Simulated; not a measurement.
Structure: B₂SbP, ordered on the zincblende lattice (Pmn2_1) with 8 atoms a cell, at its r2SCAN minimum. Space group Pmn2_1 (No. 31), orthorhombic; conventional cell a = 3.455 Å, b = 6.943 Å, c = 4.876 Å, 14.62 Å³ an atom. P has 4 B at 1.94–2.05 Å; B has 3 P at 1.99–2.05 Å and 1 Sb at 2.29 Å; Sb has 4 B at 2.21–2.29 Å; B has 1 P at 1.94 Å and 3 Sb at 2.21–2.25 Å.

The questions ask for values computed with an electronic-structure code on this geometry. No magnetic order and no zero-point or thermal motion; the cell was built from a prototype and may be hypothetical.

Q: What gap does PBE give, and where are the band edges?

A: PBE gives an indirect gap of 0.39 eV, from Y to Γ–Z (0.30 of the way from Γ); the least direct gap is 0.43 eV at Γ.

Q: Estimate the gap with PBE+SOC on 8×4×6.

A: PBE+SOC gives an indirect gap of 0.39 eV, from Y to Γ–Z (0.28 of the way from Γ); the least direct gap is 0.43 eV at Γ. The gap differs by 0.00 eV from PBE's.

Q: Estimate the gap with r2SCAN on 8×4×6.

A: r2SCAN gives an indirect gap of 0.50 eV, from Y to Γ–Z (0.28 of the way from Γ); the least direct gap is 0.54 eV at Γ. The gap differs by +0.11 eV from PBE's.

Q: Estimate the gap with HSE06 on 4×2×4.

A: HSE06 gives an indirect gap of 0.97 eV, from Y to Γ–Z (0.28 of the way from Γ); the least direct gap is 1.01 eV at Γ. The gap differs by +0.58 eV from PBE's.

Q: Estimate the gap with PBE0 on 4×2×4.

A: The PBE0 gap is indirect, 1.66 eV (Y to Γ–Z (0.28 of the way from Γ)), below the direct gap of 1.71 eV at Γ. The gap differs by +1.27 eV from PBE's.

Q: Roughly how does the cost of the PBE0 run (4×2×4) compare with r2SCAN's (8×4×6)?

A: About 4 times as much (4 core-minutes against 70 core-seconds, on 4 threads of Arm Neoverse V1 (shared host)).

Only the levels marked +SOC include spin-orbit coupling.

Where an edge lies off the special points, it is a point of the mesh or the k point where a search put PBE's edge or least direct gap, reused for the other functionals, whose own edges may lie a little apart; PBE's own value is read along its path and can be a few hundredths of an eV high.

The meshes of the hybrids are coarse, so their gaps aren't converged to the digits shown.
